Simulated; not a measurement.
Level of theory: DFT PBE, scalar-relativistic, plane waves, PAW. Cutoff 420 eV, Γ-centred meshes of about 0.25 Å⁻¹ or finer for metals and 0.3 Å⁻¹ for insulators (2π included), Gaussian smearing. No spin polarisation.

These are static total energies at zero pressure.

Two relaxed structures of RbTl2N:

A.

```xyz
4
Lattice="3.8059 0.0000 0.0000 -1.9030 3.2960 0.0000 0.0000 0.0000 8.6776" Properties=species:S:1:pos:R:3 pbc="T T T"
Rb    0.0000    0.0000    4.3388
Tl    0.0000    2.1974    1.3312
Tl    1.9030    1.0987    7.3464
N     0.0000    0.0000    0.0000
```

B.

```xyz
8
Lattice="1.7543 -6.3099 0.0000 1.7543 6.3099 0.0000 0.0000 0.0000 10.2409" Properties=species:S:1:pos:R:3 pbc="T T T"
Rb    1.7543    1.5324    7.6807
Rb    1.7543   -1.5324    2.5602
Tl    1.7543   -4.7240    0.8790
Tl    1.7543    4.7240    9.3619
Tl    1.7543   -4.7240    4.2415
Tl    1.7543    4.7240    5.9994
N     1.7543   -1.6828    7.6807
N     1.7543    1.6828    2.5602
```

Question: Which would you expect to be lower, and how large is the difference?

Answer: B is lower, by 87 meV/atom. A has space group P-3m1 (No. 164), 27.2 Å³/atom and no gap on its mesh; B has space group Cmcm (No. 63), 28.3 Å³/atom and no gap. Counting Rb or Tl atoms around N (for each partner element, those within 1.25 times its shortest distance or 1.15 times the sum of covalent radii, where it is the nearest in units of that sum or under 1.3; the shortest distance is added where it is long for a bond), A has N 6 from 2.6 Å and B has N 7. The lower one is the more open, so pressure narrows the difference. Even the lower one lies +0.35 eV/atom against the reference forms of the elements (uncorrected), so neither is stable at this level. Both come from trial cells of a structure search.

These runs have no spin–orbit coupling, which can matter for Tl. The zero gap of P-3m1, Cmcm may come from the functional, which often closes small gaps, or the cell may be a true semimetal. Cells relaxed within their symmetry can be saddle points.

Of two of the runs behind this (PBE cell relaxation; inputs of 4 to 8 atoms), the shorter took 4.2 min of wall time and the longer 13 min, on one thread of Intel Xeon at 2.5 GHz (Skylake/Cascade Lake). Launch command: `dft run input.yaml --threads 1 --pin off --max-ram 2560MiB --backend cpu --events-out ev --progress --plain --runs-dir out`. The hosts were shared, and the program was a development build.
